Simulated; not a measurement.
Input

```yaml
crystal:
  lattice:
    - [2.6187264646, 0.0, 0.0]
    - [-1.3093632323, 2.2678836439, 0.0]
    - [0.0, 0.0, 4.8388970683]
  atoms:
    - { symbol: Zn, position: [0.3333333333, 0.6666666667, 0.25] }
    - { symbol: Zn, position: [0.6666666667, 0.3333333333, 0.75] }
hamiltonian:
  xc: r2scan
  pseudopotentials:
    kind: paw
    paw:
      Zn: "pseudopotentials/Zn.paw"
basis:
  ecutwfc: 500
  fft_grid_basis: typed
kpoints:
  mp_grid: { grid: [14, 14, 7], shift: [0, 0, 0] }
magnetization:
  spin_polarized: false
scf:
  occupations: { method: fermi_dirac, width: 1.0 }
  lower_state_search: "off"
output:
  stress: true
```

and its output:

```
band count auto-derived: 21 (N_el = 24.0; filled up to band 12; 16 by the electrons, moments and atoms)
Engine: dft, aarch64-unknown-linux-gnu
Pseudopotentials: kind: paw
Pseudopotential: Zn, paw, valence charge 12, recommended cutoff 500 eV (meta_gga) 
Functional definition: r2SCAN
  parameter k0 = 0.174
  parameter k1 = 0.065
  parameter a1 = 4.9479
  exchange = r2scan_x(k0 = k0, k1 = k1, a1 = a1)
  correlation = r2scan_c
Crystal: 2 atoms, lattice volume = 28.738 Å³
Basis set: ecut = 500 eV, 737 PW (Γ), exchange–correlation on 80×80×144 points (64 copies of the dense FFT grid, shifted against one another)
Bands: 21, of which v1, the nominal top of the filled ones, is band 12 counted from 1 (11 counted from 0)
Symmetry: 24 space group operations
Space group: P63/mmc (ITA 194), of the structure as read, at distance tolerance 3.1e-5 Å
k-points: 96 of 1372
Non-local potential: Zn, projectors of the file, l = 0: 2, l = 1: 2, l = 2: 3, l = 3: 1
PAW form: soft (Blöchl's): semilocal exchange-correlation on the pseudo side does not see the compensation charge
PAW frozen core: Zn, regenerated for the run's functional (the file was generated under x = pbe(κ = 0.804, μ = 0.2195149727645171), c = pbe(β = 0.06672455060314922))
PAW one-centre angular grid: Zn, 590 points (default); XC on 261 of its mesh's 2673 points in the sphere
Initial density: superposition of atomic densities (neutral atoms: chi_scale 0, normalization atom), corrected by the library's trained network
Initial wavefunctions: pseudopotential atomic-orbital guess
Functional: x = r2scan, c = r2scan; τ floored in thin density (d = 2e-4 eV/Å³)
SCF iter   1: F=-6652.097288 eV  HF=-6652.172907 eV  |F-HF|=7.56e-2  |Δ(HF+E_count)|=         —  Δρ=2.22e-2  dr2=7.17e-2  dr2_τ=2.37e-3  ethr=1.77e-3  ⟨swp⟩=4.3  Hψ=8810  notcnv=0
SCF iter   2: F=-6652.152650 eV  HF=-6652.161414 eV  |F-HF|=8.76e-3  |Δ(HF+E_count)|=   1.15e-2  Δρ=1.40e-3  dr2=2.53e-4  dr2_τ=3.50e-4  ethr=2.99e-4  ⟨swp⟩=2.0  Hψ=4300  notcnv=0
SCF iter   3: F=-6652.157440 eV  HF=-6652.158012 eV  |F-HF|=5.72e-4  |Δ(HF+E_count)|=   3.40e-3  Δρ=2.35e-3  dr2=9.09e-4  dr2_τ=1.78e-6  ethr=1.06e-6  ⟨swp⟩=3.3  Hψ=4684  notcnv=0
SCF iter   4: F=-6652.157602 eV  HF=-6652.157590 eV  |F-HF|=1.13e-5  |Δ(HF+E_count)|=   4.21e-4  Δρ=1.75e-4  dr2=5.81e-6  dr2_τ=6.97e-8  ethr=1.06e-6  ⟨swp⟩=2.0  Hψ=3585  notcnv=0
SCF iter   5: F=-6652.157607 eV  HF=-6652.157605 eV  |F-HF|=1.38e-6  |Δ(HF+E_count)|=   1.49e-5  Δρ=6.74e-5  dr2=8.69e-7  dr2_τ=6.89e-9  ethr=2.42e-8  ⟨swp⟩=2.0  Hψ=3251  notcnv=0
SCF iter   6: F=-6652.157607 eV  HF=-6652.157607 eV  |F-HF|=8.20e-9  |Δ(HF+E_count)|=   1.72e-6  Δρ=8.23e-6  dr2=7.72e-9  dr2_τ=6.84e-11  ethr=4.17e-10  ⟨swp⟩=3.4  Hψ=8376  notcnv=0
SCF 1 converged in 6 iterations: F = -6652.157607 eV  dr2 = 7.72e-9
SCF converged after 6 iterations
Free energy (F): -6652.157607 eV
Harris-Foulkes:  -6652.157607 eV  (|F-HF|=8.20e-9)
Internal energy: -6650.355554 eV  (E = F + TS)
E sigma→0 (E₀):  -6651.256580 eV
Entropy (-TS):   -1.802053 eV (-901.027 meV/atom)
Fermi energy:    11.755013 eV
--- Per-component energies (eV) ---
  E_band       = 105.533665
  E_kinetic    = 262.443260
  E_local      = -3007.337619  (includes V_loc(G=0)·N_el)
  E_nonlocal   = 1226.440299
  E_hartree    = 1266.627166
  E_xc         = -249.762319
  E_vxc        = -110.441096  (∫ρ·V_xc dr)
  E_paw        = -3690.980015  (= ΣΔE_a)
  E_vpaw       = -805.286950  (= ΣTr[D̂ρ^β])
  E_aug_tail   = -0.000092  (compensation charges beyond the density's cutoff)
  E_vtau       = 6.466266  (kinetic-family band-sum trace: ∫τ·v_τ [+ j·A + Jᵃ·Aᵃ] dr)
  E_ewald      = -2457.420996
  E_core_change = -0.365237  (= ΣΔE_core)
  E_smearing   = -1.802053  (= −TS)
  E_closure    = -0.000000  (closes the sum)
  Σ components = -6652.157607   (vs F -6652.157607, Δ=0.00e0)
--- Stress (GPa, compression-positive) ---
        5.579100       0.000000       0.000000
       -0.000000       5.579100       0.000000
        0.000000       0.000000       3.061803
  P = ⅓ Tr σ = 4.7400 GPa (47.400 kbar)
```

Command:

```sh
dft run input.yaml --threads 2 --pin off --max-ram 5120MiB --backend cpu --events-out ev --progress --plain --runs-dir out
```

On 2 threads of Arm Neoverse V2 (shared host) this took about 3.2 s of wall time and 6.1 s of CPU time, with 0.39 GiB at the peak.
